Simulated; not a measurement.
Sb as a buckled honeycomb monolayer was relaxed with 5 functionals, cell and atoms free, the symmetry of the start kept (meshes: PBE 6×6×1, r2SCAN 6×6×1, PBEsol 6×6×1, LDA 6×6×1, HSE06 6×6×1). The calculation is spin-unpolarised, and the structure need not be a phase that has been made.

The PBEsol result:
```cif
data_structure
_symmetry_space_group_name_H-M 'P 1'
_symmetry_Int_Tables_number 1
_cell_length_a 4.0534
_cell_length_b 4.0534
_cell_length_c 26.8552
_cell_angle_alpha 90.000
_cell_angle_beta 90.000
_cell_angle_gamma 120.000
_cell_volume 382.12
loop_
_atom_site_label
_atom_site_type_symbol
_atom_site_fract_x
_atom_site_fract_y
_atom_site_fract_z
_atom_site_occupancy
Sb1 Sb 0.33333 0.66667 0.31464 1
Sb2 Sb 0.66667 0.33333 0.37526 1
```
Periodic in the plane only; c spans the vacuum.

The sheet's in-plane cell has a = 4.053 Å, b = 4.053 Å (γ = 120.0°), and its outermost atoms lie 1.63 Å apart along the normal. Around Sb lie 3 Sb at 2.85 Å.

**Question.** Order the functionals by the relaxed area, smallest first.
A. HSE06
B. LDA
C. PBE
D. PBEsol
E. r2SCAN

**Answer.** B (6.99 Å²/atom), D (7.11 Å²/atom), A (7.24 Å²/atom), E (7.30 Å²/atom), C (7.38 Å²/atom).

**Question.** How does the cell change with LDA?

**Answer.** a = 4.017 Å; the area differs by -1.8 % from PBEsol's. Sb is surrounded by 3 Sb at 2.83 Å.

**Question.** What lattice does PBE give?

**Answer.** a = 4.129 Å; the area differs by +3.8 % from PBEsol's. Sb is surrounded by 3 Sb at 2.89 Å.

**Question.** Held at the r2SCAN cell, what mean stress do LDA and PBE find, and does its sign point to their own minimum?

**Answer.** Yes. LDA -1.15 N/m, and its relaxed area is -4.3 % from r2SCAN's; PBE +0.39 N/m, and its relaxed area is +1.2 % from r2SCAN's. Compression counts positive, so a positive stress asks for a larger cell.

Time and hardware: 7 timed runs behind this (inputs of 2 atoms) took 5.3 s to 2.3 min of wall time each (median 10 s), on 2 threads of AMD EPYC 7R13 (Zen 3), plus one NVIDIA H100 GPU for 5 of the runs. Of these: LDA single point, 5.3 s on 2 threads; PBEsol relaxation, 9.6 s on one NVIDIA H100 GPU, with 2 threads; r2SCAN relaxation, 12 s on one NVIDIA H100 GPU, with 2 threads; HSE06 relaxation, 2.3 min on one NVIDIA H100 GPU, with 2 threads. The times give a sense of scale, and aren't a controlled comparison. The hosts were shared, so the times are rough. The program was a development build.
